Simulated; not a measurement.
**WS2: the band gap up the ladder of functionals**

One table from this session's results is given with a row withheld; the runs are named, their logs left out.

Program: an electronic-structure code. PAW datasets, plane waves. The cell comes from a prototype generator: it can be a known phase or a hypothetical one. Spin polarisation is off.

## The system as given

The cell was relaxed beforehand with r2SCAN+rVV10.

The sheet's in-plane cell has a = 3.169 Å, b = 3.169 Å (γ = 120.0°), and its outermost atoms lie 9.98 Å apart along the normal. Near W stand 6 S at 2.41 Å; near S stand 3 W at 2.41 Å.

Coordinates:

```xyz
6
Lattice="3.1689 0.0000 0.0000 -1.5844 2.7443 0.0000 0.0000 0.0000 43.9001" Properties=species:S:1:pos:R:3 pbc="T T F"
W     0.0000    1.8295   10.5749
S     1.5844    0.9148   12.1378
S     1.5844    0.9148    9.0121
W     0.0000    1.8295   17.4251
S     1.5844    0.9148   18.9879
S     1.5844    0.9148   15.8622
```
Periodic in the plane only; c spans the vacuum.

The first run:

input.yaml reads:

```yaml
crystal:
  lattice:
    - [3.1688643247, 0.0, 0.0]
    - [-1.5844321623, 2.7443170063, 0.0]
    - [0.0, 0.0, 43.9001414432]
  atoms:
    - { symbol: W, position: [0.3333333333, 0.6666666667, 0.2408849781] }
    - { symbol: S, position: [0.6666666667, 0.3333333333, 0.2764854781] }
    - { symbol: S, position: [0.6666666667, 0.3333333333, 0.2052857402] }
    - { symbol: W, position: [0.3333333333, 0.6666666667, 0.3969261787] }
    - { symbol: S, position: [0.6666666667, 0.3333333333, 0.4325254167] }
    - { symbol: S, position: [0.6666666667, 0.3333333333, 0.3613256787] }
  periodic: [true, true, false]
kpoints:
  mp_grid: { grid: [12, 12, 1] }
  band_path:
    path:
      - [0, 0, 0]
      - [0.5, 0, 0]
      - [0.3333333333333, 0.3333333333333, 0]
      - [0, 0, 0]
    npoints: 10
hamiltonian:
  xc: pbe
scf:
  occupations: { method: fermi_dirac, width: 0.02 }
  n_extra_bands: 5
output:
  forces: true
  stress: true
  eigenvalues: true
```

On the command line:

```bash
> dft run input.yaml --threads 4 --pin off --max-ram 7372MiB --backend cpu --events-out ev --progress --plain --runs-dir out
```

Among the steps run: Band structure with PBE; Single point with r2SCAN; HSE06 at the same geometry; Single point with PBE+SOC; Single point with PBE0; LDA; Single point with LC-ωPBE.

One of the session's tables, all rows but one given; the rest of the session is left out.

| level | gap (eV) |
| --- | --- |
| PBE | 1.65 |
| r2SCAN | ? |
| HSE06 | 2.16 |
| PBE+SOC | 1.56 |
| PBE0 | 2.82 |
| LDA | 1.62 |
| LC-ωPBE | 6.08 |

Estimate the missing values for r2SCAN.

**Answer.** gap (eV): 1.75. In the column «gap (eV)» it lies between PBE (1.65) and HSE06 (2.16).

Meshes: PBE 12×12×1, r2SCAN 12×12×1, HSE06 6×6×1, PBE+SOC 12×12×1, PBE0 6×6×1, LDA 12×12×1, LC-ωPBE 6×6×1.

In words: The gap runs from 1.56 eV (PBE+SOC) to 6.08 eV (LC-ωPBE). PBE reaches 76 % of the HSE06 value, and r2SCAN 81 %. PBE0 lies 0.67 eV above HSE06, which differs from it by screening the long-range exchange.

To keep in mind: Warnings in the runs' records: stress exchange threshold loose, stress scf threshold loose, xc potential rough in thin density.

Run times: 7 timed runs behind this (inputs of 6 atoms) took 18 s to 5.9 min of wall time each (median 94 s), on 4 threads of Intel Xeon at 2.5 GHz (Skylake/Cascade Lake). Among them: LDA single point, 18 s; PBE band structure, 23 s; r2SCAN single point, 36 s; LC-wPBE single point, 4.5 min; HSE06 single point, 5.3 min; PBE0 single point, 5.9 min. The times give a sense of scale, and aren't a controlled comparison. The hosts were shared, and the program was a development build.
